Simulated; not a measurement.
Crystal: WC.

```xyz
2
Lattice="1.6403 -2.1180 0.0000 1.6403 2.1180 0.0000 0.0000 0.0000 4.3094" Properties=species:S:1:pos:R:3 pbc="T T T"
W     1.6403    0.0000    2.1547
C     0.0000    0.0000    0.0000
```

The cell was built by a generator and needn't be a form met in nature.

```yaml
Program: an electronic-structure code
Task: relaxation of cell and atoms
Functional: revPBE
Potentials_or_basis: built-in PAW
Cutoff: "420 eV (not typed: the program's choice for these potentials)"
k_mesh: 10 × 10 × 6
Occupations: fermi-dirac, width 0.05 eV
Spin: no spin polarisation
```

At the start: volume 14.97 Å³/atom.

Where does the relaxation end?

It ends after 20 steps and the volume is 11.99 Å³/atom (-19.9 %); space group Cmmm (No. 65, to 0.05 Å).

Step by step:
| step | energy change (eV) | largest force (eV/Å) | volume (Å³) |
| --- | --- | --- | --- |
| 1 | 0.0000 | 0.0000 | 29.94 |
| 2 | -0.7151 | 0.0000 | 27.70 |
| 3 | -1.4421 | 0.0000 | 25.94 |
| 4 | -2.1624 | 0.0000 | 24.42 |
| 5 | -2.7932 | 0.0000 | 23.22 |
| 6 | -3.3223 | 0.0000 | 22.27 |
| 7 | -3.6767 | 0.0000 | 22.00 |
| 8 | -3.7882 | 0.0000 | 22.84 |
| 9 | -3.8344 | 0.0000 | 23.16 |
| 10 | -3.8368 | 0.0000 | 23.40 |
| 11 | -3.8370 | 0.0000 | 23.39 |
| 12 | -3.8370 | 0.0000 | 23.40 |
| 13 | -3.8582 | 0.0000 | 23.40 |
| 14 | -3.8622 | 0.0000 | 23.61 |
| 15 | -3.8638 | 0.0000 | 23.82 |
| 16 | -3.8639 | 0.0000 | 23.92 |
| 17 | -3.8639 | 0.0000 | 23.95 |
| 18 | -3.8649 | 0.0000 | 23.95 |
| 19 | -3.8648 | 0.0000 | 23.98 |
| 20 | -3.8649 | 0.0000 | 23.98 |

Final structure:
```xyz
2
Lattice="1.4722 -2.6943 0.0000 1.4722 2.6943 0.0000 0.0000 0.0000 3.0231" Properties=species:S:1:pos:R:3 pbc="T T T"
W     1.4722    0.0000    1.5116
C     0.0000    0.0000    0.0000
```

Caveat: the volume moved by over 15 %; the plane-wave basis is chosen anew once the cell has moved, so the energies of steps on either side of that aren't comparable; the PAW data sets come from PBE, with cores solved anew for the run's functional, which leaves a small shift of forces and pressure.

Run time: the revPBE cell relaxation behind this (2 atoms in its input) took 27 s of wall time on 2 threads of Arm Neoverse V2, with a peak memory of 0.34 GiB. Launch command: `dft run input.yaml --threads 2 --pin off --max-ram 5632MiB --backend cpu --events-out ev --progress --plain --runs-dir out`. The host was shared, so the time is rough. The program was a development build.
